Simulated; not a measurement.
## HgS: from a first guess to the relaxed rocksalt type

First guess:

```
CELL_PARAMETERS angstrom
0.00000 2.51546 2.51546
2.51546 0.00000 2.51546
2.51546 2.51546 0.00000
ATOMIC_POSITIONS crystal
Hg 0.00000 0.00000 0.00000
S 0.50000 0.50000 0.50000
```

Theory: DFT, PBE, PAW with the program's default frozen-core files, scalar-relativistic.

Cell and atoms relax within the symmetry of the start on a 14×14×14 k mesh with 0.05 eV Fermi–Dirac smearing.

The start is built from a prototype, known or not as a phase of this compound; the cutoff is 420 eV.

No spin–orbit coupling, which matters for the heavy atoms here.

Problem. What is the pressure of the first guess?

Solution. 43.3 GPa.

Problem. What does it relax to?

Solution. a = 5.566 Å, b = 5.566 Å, c = 5.566 Å, α = 90.00°, β = 90.00°, γ = 90.00° (conventional cell), 21.56 Å³ per atom:
```xyz
2
Lattice="0.0000 2.7832 2.7832 2.7832 0.0000 2.7832 2.7832 2.7832 0.0000" Properties=species:S:1:pos:R:3 pbc="T T T"
Hg    0.0000    0.0000    0.0000
S     2.7832    2.7832    2.7832
```

Problem. How much energy does the relaxation release?

Solution. 565 meV/atom.

Run time: the run behind this (2 atoms in its input) needed 21 s of wall time on one thread (processor not recorded). The program was a development build.
